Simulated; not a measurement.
## Notes on LaPb3

```xyz
4
Lattice="4.8454 0.0000 0.0000 0.0000 4.8454 0.0000 0.0000 0.0000 4.8454" Properties=species:S:1:pos:R:3 pbc="T T T"
La    0.0000    0.0000    0.0000
Pb    0.0000    2.4227    2.4227
Pb    2.4227    0.0000    2.4227
Pb    2.4227    2.4227    0.0000
```

Method: PBE, no spin polarisation; PAW, plane waves to 420 eV, 7×7×7 Γ-centred mesh, fermi-dirac occupations (width 0.1 eV), atoms fixed.

Forces: The forces vanish by the symmetry of the sites.
Contacts: La–Pb at 3.43 Å: least valence density 0.14 e/Å³ and ELF 0.15 there. Pb–Pb at 3.43 Å: least valence density 0.14 e/Å³ and ELF 0.26 there. These are pseudo-fields; inside the PAW spheres they differ from the all-electron ones.
Electronic structure: It is a metal, with about 2.5 states/eV a cell as the mean within 0.25 eV of the Fermi level, mostly Pb p (55 %) and La d (22 %).
Charges: Bader charges in e: La +1.19, Pb -0.40. In the mean La gives up most and Pb takes most.

Origin: a known structure type with other elements, at an estimated volume, so it need not be a known compound. Caveats: f levels without a U or exact exchange are poorly placed.

It took 22 s on 1 thread of Intel(R) Xeon(R) Platinum 8375C CPU @ 2.90GHz (Ice Lake), with other jobs on the host, peak memory 0.56 GiB, starting from a saved density. The time holds forces, stress, Bader, DOS, bands, ELF.
